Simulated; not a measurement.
# Competing defect configurations in rocksalt MgO, charge 0

Calculated with an electronic-structure code (density functional theory, PAW, plane waves); no spin–orbit coupling unless a column names it. Supercell O32Mg30Ga2, charge 0, a = 8.429 Å, b = 8.429 Å, c = 8.429 Å, α = 90.00°, β = 90.00°, γ = 90.00°, the single k point (¼, ¼, ¼) without its symmetry partners. All starts hold the same atoms, so total energies compare directly. Each was relaxed with PBEsol in a fixed cell; other functionals are single points on PBEsol atoms.

Starts (places in fractions of the cell):
- start 1: Ga started on a Mg site and Ga started on a Mg site, 4.21 Å apart on the ideal sites at (0.500, 0.500, 0.500; 0.000, 0.500, 0.500)
- start 2: Ga started on a Mg site and Ga started on a Mg site, 2.98 Å apart on the ideal sites at (0.500, 0.500, 0.500; 0.250, 0.250, 0.500)
- start 3: Ga started on a Mg site and Ga started on a Mg site, 7.30 Å apart on the ideal sites at (0.500, 0.500, 0.500; 0.000, 0.000, 0.000)
- start 4: Ga started on a Mg site and Ga started on a Mg site, 5.16 Å apart on the ideal sites at (0.500, 0.500, 0.500; 0.250, 0.250, 0.000)

Q: Which start is likely to end lowest, and by about how much?

A: PBEsol: start 1, by 0.61 eV over the next; HSE06: start 1, by 0.63 eV over the next.

| start | PBEsol energy above the lowest (eV) | HSE06 energy above the lowest (eV) | moment (μB; PBEsol, HSE06) | nearest atoms at the end (Å) |
| --- | --- | --- | --- | --- |
| start 1 | 0.00 | 0.00 | 0 (no spin) | O 1.89, O 1.89, O 2.10, O 2.10 |
| start 2 | 0.92 | 1.06 | 0 (no spin) | O 2.14, O 2.14, O 2.16, O 2.16 |
| start 3 | 0.61 | 0.63 | 0 (no spin) | O 2.03, O 2.03, O 2.03, O 2.03 |
| start 4 | 0.67 | 0.69 | 0 (no spin) | O 2.03, O 2.03, O 2.04, O 2.04 |

The functionals agree on the lowest. By HSE06 the Boltzmann weight of the second against the lowest is about 0.0007 at 1000 K, before site counts and vibrations. In start 1 the two lie half a cell apart, so each meets a partner on both sides. By HSE06, against the pair started farthest apart (start 3), the nearest (start 2) lies 0.43 eV higher, and the lowest (start 1) binds by 0.63 eV; the far pair isn't yet free of its partner and images. Two or more spare electrons ran without spin, so states with unpaired spins weren't tried; where they sit decides much of these differences.

Nearest atoms count from the first placed atom, else from the first vacant site. Each end is a point of small forces, not tested as a minimum, and a lower structure may exist that no start reached.

Wall time of the runs with 64 atoms in the input: PBEsol relaxation (4 runs), 6.9 to 12 s each; HSE06 single point (4 runs), 16 to 17 s each. They ran on one NVIDIA GB300 GPU, with 8 threads of Arm Neoverse V2. Launch command: `dft run in.yaml --threads 8 --pin off --max-ram 118750MiB --runs-dir r --events-out ev --progress --plain --backend cuda --devices 0,`. The times give a sense of scale, and aren't a controlled comparison. The hosts were shared, and the program was a development build.
